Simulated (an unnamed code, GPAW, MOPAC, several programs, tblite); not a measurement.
# ZrSe2 (1T monolayer) from semi-empirical methods to plane-wave DFT

ZrSe2 as a 1T monolayer, relaxed with r2SCAN in the unnamed code, was computed with several methods. The sheet's in-plane cell has a = 3.811 Å, b = 3.811 Å (γ = 120.0°), and its outermost atoms lie 3.12 Å apart along the normal. Around Zr lie 6 Se at 2.70 Å; around Se lie 3 Zr at 2.70 Å. Computed, not measured; no magnetism was allowed, and whether the structure is a known phase isn't checked.

```cif
data_structure
_symmetry_space_group_name_H-M 'P 1'
_symmetry_Int_Tables_number 1
_cell_length_a 3.8113
_cell_length_b 3.8113
_cell_length_c 30.8140
_cell_angle_alpha 90.000
_cell_angle_beta 90.000
_cell_angle_gamma 120.000
_cell_volume 387.64
loop_
_atom_site_label
_atom_site_type_symbol
_atom_site_fract_x
_atom_site_fract_y
_atom_site_fract_z
_atom_site_occupancy
Zr1 Zr 0.00000 0.00000 0.29207 1
Se1 Se 0.33333 0.66667 0.34270 1
Se2 Se 0.66667 0.33333 0.24145 1
```
Two periodic directions, a and b.

Gaps and times are for a single point on this cell. Times are rough, from shared hosts (Arm Neoverse V1), and each method has its own mesh and cell size. PM7 (MOPAC): levels, charges or heat of formation failed a check of plausibility, so no values are given. PM6 (MOPAC), PM7 (MOPAC), GFN1-xTB (tblite), GFN2-xTB (tblite) treat a cluster of cells at its zone centre, which samples few k points: where these miss a band edge, the gap comes out too large for that reason alone. Gaps from k meshes are read at a limited set of points (mesh, symmetry points, PBE's band edges), so each method's own least gap may be somewhat smaller. xTB and the PM methods were fitted mostly to molecules, and can miss a solid's gap by electronvolts. Minimal bases can be far off for gaps. GLLB-SC's gap includes the derivative discontinuity. d marks a direct gap, i an indirect one (no mark: not told apart), a dash a value that wasn't computed or didn't pass its checks.

```json
{"method": "GFN1-xTB (tblite)", "kind": "tight binding", "gap (eV)": "0.53", "atoms computed": "27"}
{"method": "GFN2-xTB (tblite)", "kind": "tight binding", "gap (eV)": "1.10", "atoms computed": "27"}
{"method": "PM6 (MOPAC)", "kind": "semi-empirical", "gap (eV)": "3.65", "atoms computed": "27"}
{"method": "light PBE (260 eV and a coarse mesh)", "kind": "light plane-wave", "gap (eV)": "0.57 i", "atoms computed": "3", "processor time": "4.5 s"}
{"method": "PM7 (MOPAC)", "kind": "semi-empirical", "gap (eV)": "–", "atoms computed": "27"}
{"method": "PBE/single zeta (GPAW)", "kind": "small basis", "gap (eV)": "0.61 i", "atoms computed": "3"}
{"method": "PBE", "kind": "semilocal", "gap (eV)": "0.58 i", "atoms computed": "3", "processor time": "16 s"}
{"method": "r2SCAN", "kind": "semilocal", "gap (eV)": "0.90 i", "atoms computed": "3", "processor time": "44 s"}
{"method": "GLLB-SC (GPAW)", "kind": "model potential", "gap (eV)": "1.43", "atoms computed": "3"}
```

Against r2SCAN (0.90 eV) and with closed or daggered gaps left aside, the nearest gap at the points sampled is that of GFN2-xTB (tblite) (+0.20 eV) and the farthest that of PM6 (MOPAC) (+2.75 eV). r2SCAN is only a yardstick of convenience: semilocal gaps usually lie below measured ones, which GLLB-SC and hybrids aim to mend.

The runs are scalar-relativistic, without spin-orbit coupling.
